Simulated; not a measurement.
## Is this Eu2Sb structure stable?

The structure comes from a generated guess, relaxed at this level; another structure or a mixture of phases may lie lower.

The calculation used an electronic-structure code, DFT PBE, scalar-relativistic, plane waves, PAW. Settings of the last relaxation (3-atom cell): 420 eV, 10×10×10 k points, Gaussian smearing of 0.10 eV, collinear spin.

```
Eu Sb
1.0
     0.00000    3.81919    3.81919
     3.81919    0.00000    3.81919
     3.81919    3.81919    0.00000
Eu Sb
2 1
Cartesian
  1.9096 1.9096 1.9096
  5.7288 5.7288 5.7288
  0.0000 0.0000 0.0000
```

Formation energies are uncorrected and refer to the elements' standard structures at the same level.

Question: These tests were run: energy against the elements; phonons at Γ; elastic tensor. What do they show?

Answer:

| test | result |
| --- | --- |
| energy against the elements | −0.83 eV/atom |
| phonons at Γ | lowest optical mode 88 cm⁻¹ |
| elastic tensor | least eigenvalue 10 GPa |

It fails none of these tests outright. Whether a mixture of other phases lies lower isn't tested here. Phonons away from Γ weren't computed. Undecided within the accuracy: elastic tensor.

These runs have no spin–orbit coupling, which can matter for Sb. The 4f shell of Eu is treated without a Hubbard U, which places its levels poorly. The magnetic state reached may not be the lowest. The run for the phonons used a 10×10×10 k mesh and Gaussian smearing of 0.20 eV. The run for the elastic tensor used a 10×10×10 k mesh and Gaussian smearing of 0.20 eV. The cell carries site moments Eu 7.0 (×2); Sb -0.1 μB.

Wall times, where recorded: PBE single point (3 atoms), 7.2 s; PBE cell relaxation (2 runs, 3 atoms), 31 to 97 s each; PBE phonon run, 9.8 min; PBE elastic-constant run (3 atoms), 12 min. They ran on one thread of Arm Neoverse V1. Launch command: `dft run input.yaml --threads 1 --pin off --max-ram 2560MiB --backend cpu --events-out ev --progress --plain --runs-dir out`. This isn't a like-for-like benchmark. The hosts were shared, so the times are rough. The program was a development build.
